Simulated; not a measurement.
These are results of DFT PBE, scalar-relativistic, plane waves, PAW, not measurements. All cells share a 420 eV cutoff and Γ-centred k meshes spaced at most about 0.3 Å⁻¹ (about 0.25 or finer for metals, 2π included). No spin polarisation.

All energies are static (0 K, no zero-point motion).

Question: Order these relaxed structures of SiBr5 by energy, lowest first, with the energy over the lowest of them.
A.

```
Si Br
1.0
    -2.64381    3.39742    6.59680
     2.64381   -3.39742    6.59680
     2.64381    3.39742   -6.59680
Si Br
1 5
Direct
  0.00000 0.00000 0.00000
  0.00000 0.50000 0.50000
  0.88587 0.12581 0.76006
  0.36574 0.12581 0.23994
  0.63426 0.87419 0.76006
  0.11413 0.87419 0.23994
```

B.

```
Si Br
1.0
     8.62857    0.00000    0.00000
    -4.31428    7.47256    0.00000
     0.00000    0.00000   10.95728
Si Br
2 10
Cartesian
  4.3143 2.4909 2.9938
  0.0000 4.9817 7.9635
  0.0000 0.0000 1.1526
  0.0000 0.0000 9.8047
  2.5097 3.5327 2.2486
  4.3143 0.4071 2.2486
  6.1189 3.5327 2.2486
  4.3143 2.4909 5.2043
  -1.8046 3.9398 8.7087
  1.8046 3.9398 8.7087
  0.0000 7.0655 8.7087
  0.0000 4.9817 5.7530
```

Answer: B (0 meV/atom), A (353 meV/atom). Forms: B P-3m1; A Immm. Counting Br atoms around Si (those within 1.25 times the shortest such distance or 1.15 times the sum of covalent radii, 1.27 where that leaves under three; a plus sign parts nearer from farther groups): B has Si 4; A has Si 4+2. B holds Br–Br pairs (shortest 2.31 Å); in A the shortest Br–Br distance is 3.26 Å. Both come from invented guesses.

No dispersion correction is applied, so the spacing and binding between layers, chains or molecules are poorly described (P-3m1, Immm), and this can change margins and order among such cells. In Immm an odd number of electrons in the primitive cell allows no gap without spin; a larger cell or a magnetic state could open one. Cells relaxed within their symmetry can be saddle points. Some candidate types were left out of the draw beforehand, so a known form may be missing.
